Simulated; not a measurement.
Method: DFT PBE, scalar-relativistic, plane waves, PAW. Cutoff 420 eV, Γ-centred 10×10×10 mesh (2-atom cell), Gaussian smearing of 0.02 eV, no spin polarisation.

Formation energies are uncorrected and count from the elements' standard states at the same level.

Question: Give a relaxed trial structure of a cubic narrow-gap semiconductor that holds In and 1 more element, with a gap near 0.4 eV, a formation energy near −0.24 eV/atom and about 26 Å³ per atom, in a cell of 2 atoms.

Answer: InP, space group F-43m (No. 216). In has 4 P at 2.58 Å; P has 4 In at 2.58 Å.

Space group F-43m (No. 216). a = 5.960 Å, b = 5.960 Å, c = 5.960 Å, α = 90.00°, β = 90.00°, γ = 90.00°
```json
{"atom": "In", "site": "4c", "symmetry": "-43m", "x": "0.2500", "y": "0.2500", "z": "0.2500"}
{"atom": "P", "site": "4b", "symmetry": "-43m", "x": "0.5000", "y": "0.0000", "z": "0.0000"}
```

The volume per atom is 26.46 Å³, the density is 4.57 g/cm³ and the formation energy is −0.245 eV/atom. The gap on the 10×10×10 mesh of the 2-atom cell is 0.44 eV.

It comes from a database structure that was distorted and then relaxed. The answer needn't be unique; the calculation gave this one.

Kohn–Sham gaps at this level usually fall short of measured ones. The reference form of P is held partly by dispersion forces, which this level lacks. Symmetry constrained the relaxation, so the result can be a saddle point.

Wall times with 2 atoms in the input, where recorded: PBE single point, 9.2 s; PBE cell relaxation (2 runs), 14 to 53 s each. They ran on one thread of Intel Xeon at 2.5 GHz (Skylake/Cascade Lake). Launch command: `dft run input.yaml --threads 1 --pin off --max-ram 2560MiB --backend cpu --events-out ev --progress --plain --runs-dir out`. This isn't a like-for-like benchmark. The hosts were shared with other jobs. The program was a development build.
